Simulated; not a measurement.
## Polymorphs of Ti2As2S

These are results of an electronic-structure code, DFT PBE, scalar-relativistic, plane waves, PAW, not measurements. Settings: cutoff 420 eV, Γ-centred meshes spaced at most about 0.3 Å⁻¹, and about 0.25 Å⁻¹ or finer for metals (2π included), Gaussian smearing. No spin polarisation.

The zero of energy is the elements' standard structures at the same level; no fitted shifts are applied.

Temperature and zero-point effects are left out. Only the structures computed here compete, so a lower one can exist. For metals, differences of a few meV/atom aren't resolved. No dispersion correction is applied, so the spacing and binding between layers, chains or molecules are poorly described (P6_3/mmc, P-3m1 at 18.8 Å³/atom), and this can change margins and order among such cells. The reference forms of As and S are held partly by dispersion forces, which this level lacks.

Invented guesses were relaxed alike, and ends that match in structure were merged. ΔE counts from the first row. Coordination counts As or S atoms around Ti (for each partner element, those within 1.25 times its shortest distance or 1.15 times the sum of covalent radii, where it is the nearest in units of that sum or under 1.3). The ends were matched against large subsets of the Crystallography Open Database and the Materials Project, so a missing match doesn't prove that a structure is unreported.

```tsv
#	reached from	type and space group	atoms	Å³/atom	coordination	ΔE (meV/atom)	gap on mesh (eV)	in databases
1	random cell	P-3m1 (No. 164)	5	18.3	Ti 6	0	0.00	no match
2	a cell proposed by chemical analogy	R-3m (No. 166)	5	17.2	Ti 6	1	0.00	no match
3	a cell proposed by chemical analogy	P6_3/mmc (No. 194)	10	19.4	Ti 6	51	0.00	no match
4	MgZn2Sb2 type (P-3m1)	P-3m1 (No. 164)	5	18.8	Ti 6	67	0.00	no match
5	random cell	P4/mmm (No. 123)	5	21.2	Ti 5	154	0.00	no match
```

The first two are tied within the noise. The first: Space group P-3m1 (No. 164), trigonal, a = 3.551 Å, c = 8.359 Å. Ti has 3 S at 2.49 Å and 3 As at 2.58 Å; As is surrounded by 1 As at 2.42 Å, 3 Ti at 2.58 Å and 1 S at 2.97 Å; around S lie 6 Ti at 2.49 Å and 2 As at 2.97 Å. Its energy over the elements is −0.77 eV/atom. Whether it is stable depends on the other phases of the system, which aren't compared here. An observed structure of this formula, if there is one, may be missing.

```yaml
crystal:
  lattice:
    - [3.55072, 0.00000, 0.00000]
    - [-1.77536, 3.07501, 0.00000]
    - [0.00000, 0.00000, 8.35929]
  atoms:
    - { symbol: Ti, position: [0.33333, 0.66667, 0.83097] }
    - { symbol: Ti, position: [0.66667, 0.33333, 0.16903] }
    - { symbol: As, position: [0.00000, 0.00000, 0.35555] }
    - { symbol: As, position: [0.00000, 0.00000, 0.64445] }
    - { symbol: S, position: [0.00000, 0.00000, 0.00000] }
```

The second: Space group R-3m (No. 166), trigonal, a = 3.438 Å, c = 25.213 Å. Around Ti lie 3 S at 2.43 Å and 3 As at 2.62 Å; around As lie 3 Ti at 2.62 Å and 3 As at 2.95 Å; S is surrounded by 6 Ti at 2.43 Å. Counting As or S atoms around Ti, the first and the second both have Ti 6. The first holds As–As pairs (shortest 2.42 Å); in the second the shortest As–As distance is 2.95 Å. Cells relaxed within their symmetry can be saddle points.

```cif
data_structure
_symmetry_space_group_name_H-M 'P 1'
_symmetry_Int_Tables_number 1
_cell_length_a 8.6354
_cell_length_b 8.6354
_cell_length_c 8.6354
_cell_angle_alpha 22.962
_cell_angle_beta 22.962
_cell_angle_gamma 22.962
_cell_volume 86.01
loop_
_atom_site_label
_atom_site_type_symbol
_atom_site_fract_x
_atom_site_fract_y
_atom_site_fract_z
_atom_site_occupancy
Ti1 Ti 0.38878 0.38878 0.38878 1
Ti2 Ti 0.61122 0.61122 0.61122 1
As1 As 0.21007 0.21007 0.21007 1
As2 As 0.78993 0.78993 0.78993 1
S1 S 0.00000 0.00000 0.00000 1
```
